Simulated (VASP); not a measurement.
Input of a VASP 6.6.1 run:

File INCAR:

```
PREC = Accurate
ENCUT = 520
EDIFF = 1E-6
ISMEAR = 0
SIGMA = 0.01
LREAL = F
LASPH = T
NELM = 100
ALGO = Normal
ISIF = 2
LWAVE = F
LCHARG = T
GGA = PE
LELF = T
```

Contents of KPOINTS:

```
Automatic mesh
0
Gamma
  1 1 1
```

The input POSCAR:

```
GeSe
1.0
    9.0000000000      0.0000000000      0.0000000000
    0.0000000000      9.0000000000      0.0000000000
    0.0000000000      0.0000000000     12.0000000000
Ge Se
1 1
Direct
    0.5014444400      0.5023333300      0.4138904600
    0.5014444400      0.5023333300      0.5917762100
```

Potentials or basis: VASP PAW PBE potentials, release 64 (Ge_d, Se).

Run with:

```bash
$ cat potpaw_PBE.64/Ge_d/POTCAR potpaw_PBE.64/Se/POTCAR > POTCAR
$ mpirun -np 1 vasp_gam > vasp.out
```

(1) Predict the largest force.

(2) Predict the gap between the frontier levels.

Answers

(1) 0.545 eV/Å.

(2) 3.44 eV.

The VASP run behind this (2 atoms in its input) took 48 s of wall time on one MPI rank of Intel Xeon Platinum 8488C (Sapphire Rapids). The host was shared with other jobs, which can slow a run.
